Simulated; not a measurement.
Theory: DFT PBE, scalar-relativistic, plane waves, PAW. Settings: cutoff 420 eV, Γ-centred meshes spaced at most about 0.3 Å⁻¹, and about 0.25 Å⁻¹ or finer for metals (2π included), Gaussian smearing. Spin is collinear in cells that carry moments; the others ran without spin or lost their moments.

All energies are static (0 K, no zero-point motion).

Compare these two cells of Mo₅Rh, each relaxed at this level.

A. (parallel moments up to 0.3 μB)

```cif
data_structure
_symmetry_space_group_name_H-M 'P-3m1'
_symmetry_Int_Tables_number 164
_cell_length_a 4.4451
_cell_length_b 4.4451
_cell_length_c 5.4596
_cell_angle_alpha 90.000
_cell_angle_beta 90.000
_cell_angle_gamma 120.000
_cell_volume 93.42
loop_
_atom_site_label
_atom_site_type_symbol
_atom_site_symmetry_multiplicity
_atom_site_Wyckoff_symbol
_atom_site_fract_x
_atom_site_fract_y
_atom_site_fract_z
_atom_site_occupancy
Mo1 Mo 1 b 0.00000 0.00000 0.50000 1
Mo2 Mo 2 d 0.33333 0.66667 0.32592 1
Mo3 Mo 2 d 0.33333 0.66667 0.81801 1
Rh1 Rh 1 a 0.00000 0.00000 0.00000 1
```

B. (no moments)

```cif
data_structure
_symmetry_space_group_name_H-M 'P4/mmm'
_symmetry_Int_Tables_number 123
_cell_length_a 3.1680
_cell_length_b 3.1680
_cell_length_c 9.3311
_cell_angle_alpha 90.000
_cell_angle_beta 90.000
_cell_angle_gamma 90.000
_cell_volume 93.65
loop_
_atom_site_label
_atom_site_type_symbol
_atom_site_symmetry_multiplicity
_atom_site_Wyckoff_symbol
_atom_site_fract_x
_atom_site_fract_y
_atom_site_fract_z
_atom_site_occupancy
Mo1 Mo 2 g 0.00000 0.00000 0.33054 1
Mo2 Mo 2 h 0.50000 0.50000 0.17066 1
Mo3 Mo 1 d 0.50000 0.50000 0.50000 1
Rh1 Rh 1 a 0.00000 0.00000 0.00000 1
```

Question: Which would you expect to be lower, and how large is the difference?

Answer: B is lower, by 8 meV/atom. A has Mo and Rh ordered on bcc sites, space group P-3m1 (No. 164), 15.6 Å³/atom and no gap on its mesh; B has Mo and Rh ordered on bcc sites, space group P4/mmm (No. 123), 15.6 Å³/atom and no gap. Counting all near atoms (those within 1.25 times the shortest distance at each site; a plus sign parts nearer from farther groups), A and B both have Mo 8+6, Rh 8+6. Their magnetic states differ too. Even the lower one lies +0.10 eV/atom against the reference forms of the elements (uncorrected), so neither is stable at this level. Both come from invented guesses. The lowest form computed isn't among them: it has Mo and Rh ordered on bcc sites, space group P4/nmm (No. 129), 15.6 Å³/atom and lies 95 meV/atom below the best shown.

The k mesh leaves some 4 meV/atom of noise in the energy of each metallic cell. The magnetic state reached may not be the lowest. Cells relaxed within their symmetry can be saddle points. Some types were kept out of the candidates beforehand, so the set may lack a known form.
